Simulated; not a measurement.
Formation energy of VIr

```yaml
crystal:
  lattice:
    - [2.90841, -3.37839, 0.00000]
    - [2.90841, 3.37839, 0.00000]
    - [0.00000, 0.00000, 2.81246]
  atoms:
    - { symbol: V, position: [0.29611, 0.29611, 0.00000] }
    - { symbol: V, position: [0.70389, 0.70389, 0.00000] }
    - { symbol: Ir, position: [0.78412, 0.21588, 0.50000] }
    - { symbol: Ir, position: [0.21588, 0.78412, 0.50000] }
```

The cell comes from a relaxation on PAW files under the same functional, begun from a database entry that needn't be the ground state.

Computed with an electronic-structure code; functional PBE, scalar-relativistic. Settings: a Γ-centred 8×8×13 k mesh, Fermi–Dirac smearing of 0.05 eV, spin-polarised from start moments V1 1.5, V2 1.5 μB. Methods: LAPW: all electrons, basis error target 0.5 meV/atom; PAW: frozen-core files, cutoff 420 eV.

The elements are taken as Ir fcc, V bcc, each relaxed on PAW files under the same functional and computed by the same method as the compound; zero-point and thermal terms are left out.

The start moments died away, and the runs ended non-magnetic. Spin–orbit coupling is left out, which matters for the heavy atoms.

(1) Give the formation energy by each method, with the residual pressure at this cell and the LAPW gap.

(2) Give the LAPW value for one formula unit in kJ/mol.

(3) How does the cell move when LAPW relaxes it further?

Results:

(1) 

| method | ΔE(formation) (eV/atom) | P at this cell (GPa) | gap (eV) |
| --- | --- | --- | --- |
| LAPW | -0.528 | -0.06 | 0.00 |
| PAW | -0.527 | 0.00 | – |

(2) -0.528 eV/atom × 2 atoms × 96.485 kJ/(mol·eV) = -101.9 kJ/mol, at zero temperature and without zero-point motion.

(3) The volume goes from 13.817 to 13.814 Å³/atom (-0.02 %).

Run times: 3 timed runs behind this (inputs of 4 atoms) needed 14 s to 7 min of wall time each, on 2 threads of Intel Xeon 6975P-C (Granite Rapids). Launch command: `dft run input.yaml --threads 2 --pin off --max-ram 6144MiB --backend cpu --events-out ev --progress --plain --runs-dir out`. The hosts were shared, so the times are rough. The program was a development build.
